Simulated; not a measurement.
Trial structure of GaAg₃S₂, not yet relaxed:

```
Ga Ag S
1.0
     4.63603    0.00000    0.00000
    -2.31802    4.01492    0.00000
     0.00000    0.00000    6.52260
Ga Ag S
1 3 2
Cartesian
  0.0000 0.0000 0.0000
  0.0000 2.6766 0.0000
  2.3180 1.3383 0.0000
  0.0000 0.0000 3.2613
  0.0000 0.0000 1.5795
  0.0000 0.0000 4.9431
```

These are results of an electronic-structure code, DFT PBE, scalar-relativistic, plane waves, PAW, not measurements. Plane waves to 420 eV, a k mesh through Γ of 6×6×4 on the computed 6-atom cell and Gaussian smearing (0.10 eV); no spin polarisation.

Formation energies are uncorrected and refer to the elements' standard structures at the same level.

Problem. What does a single point on this coarse mesh give?

Solution. The pressure is 103.0 GPa (the mean over three directions, positive in compression), the largest force is 4.95 eV/Å, and the energy is +4.53 eV/atom against the elements. The shortest distance is 1.58 Å.

Problem. How much does it gain on relaxing, and where does it end?

Solution. Relaxing gains about 4.2 eV/atom (the start's value is from the coarse mesh, so the gain is rough) in 18 ionic steps and ends at +0.33 eV/atom on the finer mesh. The symmetry stays P6/mmm (No. 191). The volume per atom grows by 52.6 %, from 20.2 to 30.9 Å³. The shortest distance goes from 1.58 Å (Ga–S) to 2.23 Å (Ga–S). The ratio c/a of the conventional cell changes by a factor of 1.33. Conventional cell: a = 4.849 Å, c = 9.103 Å. Ga has 2 S at 2.23 Å and 6 Ag at 2.80 Å; around Ag on a site of symmetry -6m2 lie 3 Ag at 2.80 Å, 3 Ga at 2.80 Å and 6 S at 3.58 Å; S has 1 Ga at 2.23 Å, 1 Ag at 2.32 Å and 6 Ag at 3.58 Å; 1 more site not described.

The last run used a 12×12×4 mesh (in the run's order of axes) for its 6-atom cell and Gaussian smearing of 0.10 eV. The reference form of S is held partly by dispersion forces, which this level lacks. The relaxation can't lower the symmetry of the start. A structure relaxed within its symmetry needn't be a true minimum. Another cell of GaAg3S2 relaxed alike, in P6/mmm, lies 219 meV/atom lower, so this cell isn't the stable form at this level.

Wall time of the runs with 6 atoms in the input, where recorded: PBE single point (3 runs), 5 to 20 s each; PBE cell relaxation (3 runs), 31 s to 1.7 min each. They ran on one thread of AMD EPYC 7R13 (Zen 3). Launch command: `dft run input.yaml --threads 1 --pin off --max-ram 2560MiB --backend cpu --events-out ev --progress --plain --runs-dir out`. The times give a sense of scale, and aren't a controlled comparison. The hosts were shared, so the times are rough. The program was a development build.
